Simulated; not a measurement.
A surface is cut from this relaxed crystal of LaS:

```cif
data_structure
_symmetry_space_group_name_H-M 'Fm-3m'
_symmetry_Int_Tables_number 225
_cell_length_a 5.8823
_cell_length_b 5.8823
_cell_length_c 5.8823
_cell_angle_alpha 90.000
_cell_angle_beta 90.000
_cell_angle_gamma 90.000
_cell_volume 203.54
loop_
_atom_site_label
_atom_site_type_symbol
_atom_site_symmetry_multiplicity
_atom_site_Wyckoff_symbol
_atom_site_fract_x
_atom_site_fract_y
_atom_site_fract_z
_atom_site_occupancy
La1 La 4 b 0.50000 0.00000 0.00000 1
S1 S 4 a 0.00000 0.00000 0.00000 1
```

Miller indices refer to the conventional cell of Fm-3m (No. 225), a = 5.882 Å, b = 5.882 Å, c = 5.882 Å, α = 90.00°, β = 90.00°, γ = 90.00°.

The (111) slab of 6 planes, 8.5 Å thick with 15 Å of vacuum as cut; outer planes S (top) and La (bottom).

All numbers below come from an electronic-structure code, DFT PBE, scalar-relativistic, plane waves, PAW. Settings: cutoff 420 eV, Γ-centred mesh 9×9×1 on the computed 6-atom cell, Gaussian smearing of 0.10 eV; no spin polarisation. The cell repeats along c with a dipole correction in the vacuum.

The work function is left out: read from the slab's Fermi level and from the bulk's it differs by over 0.3 eV, so the slab is too thin for it. The slab's inner planes relax by over 3 % too, so it holds no bulk-like region.

With the atoms at the bulk's places:

```json
{
 "Surface energy (mean of both faces)": "1.55 J/m²",
 "Dipole of the slab along +c, per cell": "-0.29 e·Å"
}
```

Q: What changes when all atoms relax?

A: The energy falls by 0.335 J/m² a face, and the largest move is 0.21 Å.

For the relaxed slab, the surface energy (mean of both faces) is 1.21 J/m² and the dipole of the slab along +c, per cell is -0.15 e·Å.

```tsv
plane (bottom to top)	atoms	spacing to next, bulk (Å)	relaxed (Å)	change (%)
1	La	1.698	1.593	-6.2
2	S	1.698	1.619	-4.7
3	La	1.698	1.782	+4.9
4	S	1.698	1.912	+12.6
5	La	1.698	1.308	-23.0
6	S
```

With no bulk-like middle, the error of these values can't be bounded.

Spin-orbit coupling is left out, which matters for the bands of heavy elements. Spin polarisation was left out, and a magnetic state may lie lower. The electron density reaches far into the vacuum, where a semilocal potential decays too fast, so work functions are less certain.

Worked out: the slab's 6 atoms lie 2.269 eV above the same atoms in the bulk. Shared over two faces of 14.98 Å² this is 75.7 meV/Å², and 1 eV/Å² is 16.02 J/m², which gives 1.21 J/m². The cut crosses 3 bonds a cell (neighbours within 10 % of the shortest distances), so each costs 0.76 eV on this count. The top two spacings change in opposite senses (-23.0 and +12.6 %). The faces differ by 1.81 eV because the slab carries a dipole: a dipole layer of p per area A shifts the vacuum level by e·p/(ε0·A) = 180.95 V·Å × 0.1503 e·Å / 14.98 Å² = 1.82 eV.

Relaxation is concentrated at the sulfur face, where the outermost spacing shrinks by 23.0 % and the one beneath it opens by 12.6 %; the lanthanum face contracts far less. An outer S has lost half of its La neighbours, so it sinks towards the three that remain and strengthens those bonds, while the La plane below is drawn outwards, away from the next S plane.

The stacking is polar, yet the dipole is small even before relaxation, far below what rigid, fully charged ionic planes would give. LaS is a metal with roughly one La 5d conduction electron per formula unit, and these carriers can redistribute to compensate the polar faces. The inward shift of the negative S plane probably accounts for much of the further drop from -0.29 to -0.15 e·Å. Because the two terminations differ, the mean surface energy of 1.21 J/m² doesn't show which of them is cheaper to form.

Wall-clock times, where recorded: PBE single point (2 runs, 2 to 6 atoms), 4.2 to 8 s each; PBE cell relaxation (2 atoms), 8.5 s; PBE relaxation (6 atoms), 51 s. They ran on 2 threads of Arm Neoverse V1. Launch command: `dft run input.yaml --threads 2 --pin off --max-ram 5632MiB --backend cpu --events-out ev --progress --plain --runs-dir out`. Each time covers all that its run computed. The hosts were shared, and the program was a development build.
